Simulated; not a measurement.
The calculation used DFT PBE, scalar-relativistic, plane waves, PAW. Cutoff 420 eV, Γ-centred meshes of about 0.25 Å⁻¹ or finer for metals and 0.3 Å⁻¹ for insulators (2π included), Gaussian smearing. No spin polarisation.

These are static total energies at zero pressure.

Two forms of BiSb4 were relaxed alike.

A.

```
CELL_PARAMETERS angstrom
7.00914 0.00000 0.00000
0.00000 7.00914 0.00000
0.00000 0.00000 6.08914
ATOMIC_POSITIONS crystal
Sb 0.41254 0.79761 0.50000
Sb 0.20239 0.58746 0.00000
Sb 0.79761 0.41254 0.00000
Sb 0.41254 0.20239 0.00000
Sb 0.79761 0.58746 0.50000
Sb 0.58746 0.20239 0.50000
Sb 0.20239 0.41254 0.50000
Sb 0.58746 0.79761 0.00000
Bi 0.00000 0.00000 0.25000
Bi 0.00000 0.00000 0.75000
```

B.

```
CELL_PARAMETERS angstrom
-4.41024 4.41024 1.98050
4.41024 -4.41024 1.98050
4.41024 4.41024 -1.98050
ATOMIC_POSITIONS crystal
Sb 0.32468 0.15339 0.47807
Sb 0.15339 0.67532 0.82872
Sb 0.67532 0.84661 0.52193
Sb 0.84661 0.32468 0.17128
Bi 0.00000 0.00000 0.00000
```

**Question.** Which would you expect to be lower, and how large is the difference?

**Answer.** B is lower, by 28 meV/atom. A has space group P4/mcc (No. 124), 29.9 Å³/atom and no gap on its mesh; B has space group I4/m (No. 87), 30.8 Å³/atom and no gap. Counting Sb atoms around Bi (those within 1.25 times the shortest such distance or 1.15 times the sum of covalent radii, 1.27 where that leaves under three; a plus sign parts nearer from farther groups; the shortest distance is added where it exceeds 1.18 times the sum of covalent radii), A has Bi 8 from 3.6 Å and B has Bi 4+8. B holds Sb–Sb chains (shortest 2.93 Å); in A the shortest Sb–Sb distance is 3.07 Å, near bonding range too. Even the lower one lies +0.16 eV/atom against the reference forms of the elements (uncorrected), so neither is stable at this level. In A, Sb has 3 Sb at 3.07–3.09 Å, 2 Sb at 3.28 Å, 2 Bi at 3.56 Å and 2 Sb at 3.69 Å; around Bi lie 2 Bi at 3.04 Å and 8 Sb at 3.56 Å. In B, Sb has 2 Sb at 2.93 Å, 1 Bi at 3.17 Å, 4 Sb at 3.52 Å, 2 Bi at 3.96 Å and 3 Sb at 3.96–4.11 Å; Bi has 4 Sb at 3.17 Å, 8 Sb at 3.96 Å and 2 Bi at 3.96 Å. Both come from trial cells of a structure search, whose lowest cell (R-3m, 31.1 Å³/atom) lies 113 meV/atom below the lower of the two.

The k mesh leaves some 4 meV/atom of noise in the energy of each metallic cell. Spin–orbit coupling, which can matter for Bi and Sb, is left out. Cells relaxed within their symmetry can be saddle points. Some candidate types were left out of the draw beforehand, so a known form may be missing.

Cost: 3 of the runs behind this (PBE cell relaxation; inputs of 5 to 10 atoms) took 2.2 to 5.1 min of wall time each, on one thread of Arm Neoverse V2. Launch command: `dft run input.yaml --threads 1 --pin off --max-ram 2560MiB --backend cpu --events-out ev --progress --plain --runs-dir out`. The hosts were shared with other jobs. The program was a development build.
